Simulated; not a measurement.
# La on a Zn site in YbZn

Level of theory: PBE, no spin polarisation, scalar-relativistic; plane waves to 420 eV (PAW set soft_2), k-mesh 3×3×3.

The relaxed host crystal (no gap at this level of theory):

```
CELL_PARAMETERS angstrom
3.58599 0.00000 0.00000
0.00000 3.58599 0.00000
0.00000 0.00000 3.58599
ATOMIC_POSITIONS crystal
Yb 0.00000 0.00000 0.00000
Zn 0.50000 0.50000 0.50000
```

Supercell of 32 atoms, rows of the matrix [[0,-2,-2],[2,0,-2],[2,-2,0]] times the cell vectors; La on a Zn site at (0.500, 0.500, 0.500) in fractions of the cell above. Atoms are relaxed at the host's cell.

Question: How does the lattice relax around the defect?

Answer: Distances from the La atom (Å), by shell of the perfect crystal:

```
shell  perfect crystal  relaxed, charge 0
 8 Yb             3.11               3.29
 6 Zn             3.59               3.46
```

```json
{"charge": "0", "gap of the cell on the mesh (eV)": "0.00"}
```

Formation energy of the neutral defect: 2.04 eV, taking atoms from and to the elements' standard states (no corrections for gases), so it belongs to those chemical potentials alone.

Caveats: 4f shell without a U, which puts 4f levels too near the Fermi level; small supercell, so energies and levels can be off by tenths of an eV; the atoms kept the symmetry of the start, so a distorted state could lie lower.

Wall-clock times, where recorded: PBE cell relaxation (2 atoms), 2.6 s; PBE single point (32 atoms), 17 s; PBE relaxation (32 atoms), 1.9 min. They ran on 8 threads of Arm Neoverse V1. Launch command: `dft run input.yaml --threads 8 --pin off --max-ram 14336MiB --backend cpu --events-out ev --progress --plain --runs-dir out`. Each time covers all that its run computed. The machines were shared with other jobs. The program was a development build.
